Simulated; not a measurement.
The system is MnBr2.

```xyz
3
Lattice="0.0000 3.3435 3.3435 3.3435 0.0000 3.3435 3.3435 3.3435 0.0000" Properties=species:S:1:pos:R:3 pbc="T T T"
Mn    0.0000    0.0000    0.0000
Br    1.6717    1.6717    1.6717
Br    5.0152    5.0152    5.0152
```

The cell comes from a database or a generator and needn't be the stable form of this composition.

Base run:

| Item | Value |
| --- | --- |
| Program | unnamed code |
| Functional | r2SCAN |
| Potentials or basis | built-in PAW |
| Cutoff | 500 eV |
| Density cutoff | 2000 eV |
| k mesh | 5 × 5 × 5 |
| Occupations | gaussian, width 0.05 eV |
| Spin | collinear spin, ferromagnetic start |
| Starting moments | [4.0, 0.0, 0.0] μB |
| Hubbard terms | Mn d U = 5 eV |

Its results: band gap on the k mesh 2.01 eV, indirect (least direct gap 3.02 eV); pressure 3.7 GPa; net moment 5.00 μB per cell; site moments Mn +4.75; Br +0.02 μB.

Task: The run is repeated on the same cell with these changes: hubbard terms from Mn d U = 5 eV to Mn d U = 2 eV. What comes out?

Result: Band gap on the k mesh 2.14 eV, indirect (least direct gap 3.00 eV); pressure 2.7 GPa; net moment 5.00 μB per cell; site moments Mn +4.69; Br +0.06 μB.

Caveats: the magnetic or orbital state may not be the lowest; odd divisions of the mesh miss points on the zone boundary, where band edges often lie, so the gap on the mesh can be too wide; the PAW data sets come from PBE, with cores solved anew for the run's functional, which leaves a small shift of forces and pressure.

A k mesh can miss the band edges.

Not every run made on this cell is shown here.

Run times: of two timed runs behind this (r2SCAN+U single point; inputs of 3 atoms), the shorter took 6.4 s of wall time and the longer 8.1 s, on 2 threads of Arm Neoverse V1. Launch command: `dft run input.yaml --threads 2 --pin off --max-ram 5632MiB --backend cpu --events-out ev --progress --plain --runs-dir out`. The hosts were shared, so the times are rough. The program was a development build.
